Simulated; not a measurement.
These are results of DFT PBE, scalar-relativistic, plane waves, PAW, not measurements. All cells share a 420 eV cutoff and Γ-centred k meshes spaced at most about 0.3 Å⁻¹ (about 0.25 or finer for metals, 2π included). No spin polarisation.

All energies are static (0 K, no zero-point motion).

Two relaxed structures of LaBe:

A.

```
CELL_PARAMETERS angstrom
3.59861 0.00000 0.00000
0.00000 3.59861 0.00000
0.00000 0.00000 3.59861
ATOMIC_POSITIONS crystal
La 0.00000 0.00000 0.00000
Be 0.50000 0.50000 0.50000
```

B.

```
CELL_PARAMETERS angstrom
1.83701 1.06060 8.26092
-1.83701 1.06060 8.26092
0.00000 -2.12120 8.26092
ATOMIC_POSITIONS crystal
La 0.27328 0.27328 0.27328
La 0.72672 0.72672 0.72672
Be 0.15046 0.15046 0.15046
Be 0.84954 0.84954 0.84954
```

Question: Which would you expect to be lower, and how large is the difference?

Answer: A is lower, by 257 meV/atom. A has the caesium chloride type, space group Pm-3m (No. 221), 23.3 Å³/atom and no gap on its mesh; B has space group R-3m (No. 166), 24.1 Å³/atom and no gap. Counting all near atoms (those within 1.25 times the shortest distance at each site; a plus sign parts nearer from farther groups), A has La 8+6, Be 8+6 and B has La 4+9, Be 3. The denser one is the lower, and pressure would at first widen the difference. Even the lower one lies +0.24 eV/atom against the reference forms of the elements (uncorrected), so neither is stable at this level. Both come from invented guesses. Shaken at random and relaxed again, A came back. The lowest form computed isn't among them: it has space group P6_3/mmc (No. 194), 22.9 Å³/atom and lies 130 meV/atom below the best shown.

Cells without such a test can be saddle points. Some candidate types were left out of the draw beforehand, so a known form may be missing.
